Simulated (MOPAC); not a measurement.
## InSb: one setting at a time in MOPAC

Simulated with MOPAC 23.2.5. This is a test of settings. The cell was built from a prototype and was relaxed with r2SCAN in plane waves (unnamed code). It may be hypothetical. It is a single sheet, repeated along a and b, with vacuum along c. All runs are without spin polarisation.

In-plane lattice: a = 4.630 Å, b = 4.630 Å, γ = 120.0°; thickness between the outer nuclei 0.72 Å. Around In lie 3 Sb at 2.77 Å; around Sb lie 3 In at 2.77 Å.

The base run uses PM7 on a cluster of 18 atoms.

```
PM7 1SCF GRADIENTS AUX(PRECISION=6) THREADS=1
crystal as a cluster of 3x3x1 conventional cells

In -0.000000 1 2.673381 1 7.840422 1
Sb 2.315216 1 1.336691 1 8.559578 1
In -2.315216 1 6.683453 1 7.840422 1
Sb -0.000000 1 5.346762 1 8.559578 1
In -4.630432 1 10.693524 1 7.840422 1
Sb -2.315216 1 9.356834 1 8.559578 1
In 4.630432 1 2.673381 1 7.840422 1
Sb 6.945648 1 1.336691 1 8.559578 1
In 2.315216 1 6.683453 1 7.840422 1
Sb 4.630432 1 5.346762 1 8.559578 1
In -0.000000 1 10.693524 1 7.840422 1
Sb 2.315216 1 9.356834 1 8.559578 1
In 9.260864 1 2.673381 1 7.840422 1
Sb 11.576080 1 1.336691 1 8.559578 1
In 6.945648 1 6.683453 1 7.840422 1
Sb 9.260864 1 5.346762 1 8.559578 1
In 4.630432 1 10.693524 1 7.840422 1
Sb 6.945648 1 9.356834 1 8.559578 1
Tv 13.891296 1 0.000000 1 0.000000 1
Tv -6.945648 1 12.030215 1 0.000000 1
```

Command: `mopac run.mop`. It took 0.75 s on 1 thread of Arm Neoverse V1 (shared host), peak memory 0.014 GiB.

It converged with a gap of 5.54 eV. MOPAC's gap is a Hartree-Fock orbital gap, usually far wider than a measured one, and its energy is the heat of formation.

Each further run moved one setting: method (Hamiltonian); CUTOFP (reach of the lattice sums in Å); cluster (size of the cluster in conventional cells). Changes are from the base run, which isn't itself converged in every setting; energies of another Hamiltonian, functional, basis or charge aren't compared.

```json
{"setting": "method = RM1", "how it ended": "refused", "gap change (eV)": "–", "energy change (meV/atom)": "–", "time (s)": "0.05"}
{"setting": "method = MNDO", "how it ended": "converged", "gap change (eV)": "-1.29", "energy change (meV/atom)": "–", "time (s)": "0.25"}
{"setting": "CUTOFP = 40", "how it ended": "converged", "gap change (eV)": "0.00", "energy change (meV/atom)": "2.3", "time (s)": "0.77"}
{"setting": "method = AM1", "how it ended": "converged", "gap change (eV)": "-1.84", "energy change (meV/atom)": "–", "time (s)": "0.35"}
{"setting": "method = PM8 (poor on purpose)", "how it ended": "refused", "gap change (eV)": "–", "energy change (meV/atom)": "–", "time (s)": "0.05"}
{"setting": "cluster = 1x1x1 (poor on purpose)", "how it ended": "converged", "gap change (eV)": "1.76", "energy change (meV/atom)": "1877.5", "time (s)": "0.11"}
{"setting": "cluster = 4x4x1", "how it ended": "converged", "gap change (eV)": "-0.35", "energy change (meV/atom)": "-18.1", "time (s)": "2.1"}
```

With method = RM1 nothing was computed: the Hamiltonian has no parameters for an element here. With method = PM8 nothing was computed: the Hamiltonian has no parameters for an element here.

The end of the log, shortened, for method = RM1:

```
    NO.       ATOM           X           Y           Z
 DATA ARE NOT AVAILABLE FOR ELEMENT NO. 49
 DATA ARE NOT AVAILABLE FOR ELEMENT NO. 51
          SOME ELEMENTS HAVE BEEN SPECIFIED FOR WHICH
          NO PARAMETERS ARE AVAILABLE.  CALCULATION STOPPED.
          Parameters for some elements are missing
           Empirical Formula: In9 Sb9  =    18 atoms
 *     Error and normal termination messages reported in this calculation     *
 * Parameters for some elements are missing                                   *
 * JOB ENDED NORMALLY                                                         *
 TOTAL JOB TIME:             0.00 SECONDS
 == MOPAC DONE ==
```

Spin-orbit coupling is left out, which matters wherever the heavy atoms make up the band edges.
